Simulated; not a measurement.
The calculation used DFT PBE, scalar-relativistic, plane waves, PAW. Settings: cutoff 420 eV, Γ-centred meshes spaced at most about 0.3 Å⁻¹, and about 0.25 Å⁻¹ or finer for metals (2π included), Gaussian smearing. Collinear spin in cells that started with moments and kept them past the coarse steps, no spin elsewhere.

All energies are static (0 K, no zero-point motion). All come from trial cells, and lower structures may exist.

Question: Order these relaxed structures of Al2NF3 by energy, lowest first, with the energy over the lowest of them.
1.

Space group P-3m1 (No. 164). a = 3.073 Å, b = 3.073 Å, c = 6.767 Å, α = 90.00°, β = 90.00°, γ = 120.00°
```
atom  site  symmetry       x       y       z
  Al    2d       3m. 0.3333  0.6667  0.3250
   N    1b      -3m. 0.0000  0.0000  0.5000
   F    2d       3m. 0.3333  0.6667  0.7727
   F    1a      -3m. 0.0000  0.0000  0.0000
```

2.

Space group P-3m1 (No. 164). a = 4.583 Å, b = 4.583 Å, c = 4.316 Å, α = 90.00°, β = 90.00°, γ = 120.00°
```tsv
atom	site	symmetry	x	y	z
Al	2d	3m.	0.3333	0.6667	0.7263
N	1b	-3m.	0.0000	0.0000	0.5000
F	3e	.2/m.	0.0000	0.5000	0.0000
```

3.

Space group P3m1 (No. 156). a = 3.023 Å, b = 3.023 Å, c = 10.174 Å, α = 90.00°, β = 90.00°, γ = 120.00°
| atom | site | symmetry | x | y | z |
| --- | --- | --- | --- | --- | --- |
| Al | 1b | 3m. | 0.3333 | 0.6667 | 0.7304 |
| Al | 1b | 3m. | 0.3333 | 0.6667 | 0.2359 |
| N | 1a | 3m. | 0.0000 | 0.0000 | 0.6702 |
| F | 1c | 3m. | 0.6667 | 0.3333 | 0.3522 |
| F | 1c | 3m. | 0.6667 | 0.3333 | 0.1258 |
| F | 1a | 3m. | 0.0000 | 0.0000 | 0.8856 |

Answer: 1 (0 meV/atom), 3 (333 meV/atom), 2 (652 meV/atom). Forms: 1 P-3m1, no spin; 3 P3m1, moments up to 0.5 μB; 2 P-3m1, moments up to 0.8 μB. Counting F or N atoms around Al (for each partner element, those within 1.25 times its shortest distance or 1.15 times the sum of covalent radii, where it is the nearest in units of that sum or under 1.3; a slash parts the counts of unlike sites): cell 1 has Al 6; cell 3 has Al 3/6; cell 2 has Al 3.

Weakly bound directions are ill-defined at this level, which has no dispersion term (P-3m1 at 9.2 Å³/atom, P3m1, P-3m1 at 13.1 Å³/atom), and this can change margins and order among such cells. A magnetic state wasn't ruled out in cells without spin, among them P-3m1 at 9.2 Å³/atom. The magnetic state reached may not be the lowest. Cells relaxed within their symmetry can be saddle points. Some structure types and database cells were kept out of the candidates from the start, so a known form may be missing.

Timing: 3 of the runs behind this (PBE cell relaxation; inputs of 6 atoms) took 24 s to 9.4 min of wall time each, on one thread of Intel Xeon at 2.5 GHz (Skylake/Cascade Lake). Launch command: `dft run input.yaml --threads 1 --pin off --max-ram 2560MiB --backend cpu --events-out ev --progress --plain --runs-dir out`. The hosts were shared with other jobs. The program was a development build.
